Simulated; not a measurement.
Three rocksalt compounds, relaxed with r2SCAN. (Simulation; spin polarisation is off.)

| compound | a (Å) |
| --- | --- |
| PbTe | 6.536 |
| SrTe | 6.706 |
| LaSb | 6.563 |

What is the misfit strain of a coherent PbTe film on LaSb?
ε∥ = (a_sub − a_film)/a_film = (6.563 − 6.536)/6.536 = +0.41 %: the film is in tension in the plane. The functional's errors in lattice constants, up to about 1 %, are as large as this misfit, so measured constants can give another size or sign.

By Vegard's law, which share x of SrTe in (PbTe)₁₋ₓ(SrTe)ₓ matches the substrate?
(1 − x) × 6.536 + x × 6.706 = 6.563 gives x = (6.563 − 6.536)/(6.706 − 6.536) = 0.159.

Run times: 13 timed runs behind this took 1.5 to 22 s of wall time each (median 3.6 s), on 2 to 4 threads of Intel Xeon Platinum 8559C (Emerald Rapids), where recorded. Some shared hosts; development build.
